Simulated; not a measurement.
**Bi2Rh, a known structure type with other elements, at an estimated volume**

```
Rh Bi
1.0
    -3.36529    3.36529    2.94022
     3.36529   -3.36529    2.94022
     3.36529    3.36529   -2.94022
Rh Bi
2 4
Cartesian
  0.0000 0.0000 1.4701
  0.0000 0.0000 4.4103
  1.1173 4.4826 0.0000
  2.2480 1.1173 0.0000
  2.2480 -1.1173 2.9402
  1.1173 2.2480 2.9402
```

Method: PBE, spin-orbit coupling; PAW, plane waves to 420 eV, 6×6×6 Γ-centred mesh, fermi-dirac occupations (width 0.1 eV), atoms fixed.

The state carries no moments; the state need not be the lowest.

**Stress.** The pressure is 7.8 GPa (compression positive), so with the atoms held at these fractions the cell would first expand.
**Charges.** Bader charges in e: Bi +0.25, Rh -0.51. In the mean Bi gives up most and Rh takes most.
**Electronic structure.** It is a metal, with about 4 states/eV a cell as the mean within 0.25 eV of the Fermi level, mostly Rh d (45 %) and Bi p (42 %).
**Formation energy.** 0.03 eV an atom against the elements' usual phases (free molecules for gases, crystals otherwise, with no correction for O₂ or N₂), too near zero to call. Relaxing would lower it.
**Forces.** Nearly at rest: the largest force is 0.006 eV/Å.

Origin: a known structure type with other elements, at an estimated volume, so it need not be a known compound. Caveats: the SCF threshold is loose for a stress.

The run behind this (6 atoms in its input) took 6.3 min of wall time on 2 threads (processor not recorded). The program was a development build.
